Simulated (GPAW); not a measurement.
Runs of GPAW 26.7.0 on CuO. It takes space group Pm-3m (No. 221, cubic). The conventional cell has a = 2.553 Å, b = 2.553 Å, c = 2.553 Å, α = 90.00°, β = 90.00°, γ = 90.00°. Cu (site symmetry m-3m) has 8 O at 2.21 Å as nearest neighbours. O (site symmetry m-3m) is surrounded by 8 Cu at 2.21 Å. Measurements of this composition are mostly on another form, of space group No. 15.

| task | level | spin | U | fixed moment (μB) | cell | k mesh | smearing | gap on the mesh (eV) | pressure (GPa) | moment (μB) |
| --- | --- | --- | --- | --- | --- | --- | --- | --- | --- | --- |
| single point | r2SCAN+U | collinear, ferromagnetic start | Cu d U = 7 eV | 4.0 | as given | 7 × 7 × 7 | gaussian 0.05 eV | - | 121.1 | 4.00 |
| single point | PBE | off | - | - | atoms moved at random, drawn with an rms of 0.05 Å | 10 × 10 × 10 | fermi-dirac 0.05 eV | none | 22.9 | - |
| single point | PBE | off | - | - | as given | 10 × 10 × 10 | fermi-dirac 0.05 eV | none | 22.3 | - |
| single point | r2SCAN+U | collinear, ferromagnetic start | Cu d U = 4 eV | - | as given | 7 × 7 × 7 | gaussian 0.05 eV | none | 11.6 | (a) |

Alike in all rows: potentials or basis GPAW PAW data sets (gpaw-data 1.2.1), pw; cutoff (eV) 800.

Fill in the values left out.

(a) 0.00.

Caveats: with this Cu data set, volumes or pressures lay over 1.5 % or 2 GPa off other programs in two to four cells of ten; the PAW data sets were made with another functional, which shifts forces and pressure a little (some runs); an odd number of electrons without spin polarisation forces a metal (some runs); a magnetic or distorted state may lie lower (some runs); semilocal functionals often make such compounds metallic where correlation or magnetic order opens a gap, which also shifts bond lengths (some runs); the pressure on the cell as given is tens of GPa (some runs); the total moment is fixed, so each spin has its own Fermi level (some runs).

A gap of «none» marks a metal or a gap under the smearing width.

Wall time of the runs with 2 atoms in the input: r2SCAN+U single point (2 runs), 59 to 65 s each; PBE single point (2 runs), 22 s to 3.1 min each. They ran on one thread of Arm Neoverse V1. The times give a sense of scale, and aren't a controlled comparison. The hosts were shared, so the times are rough.
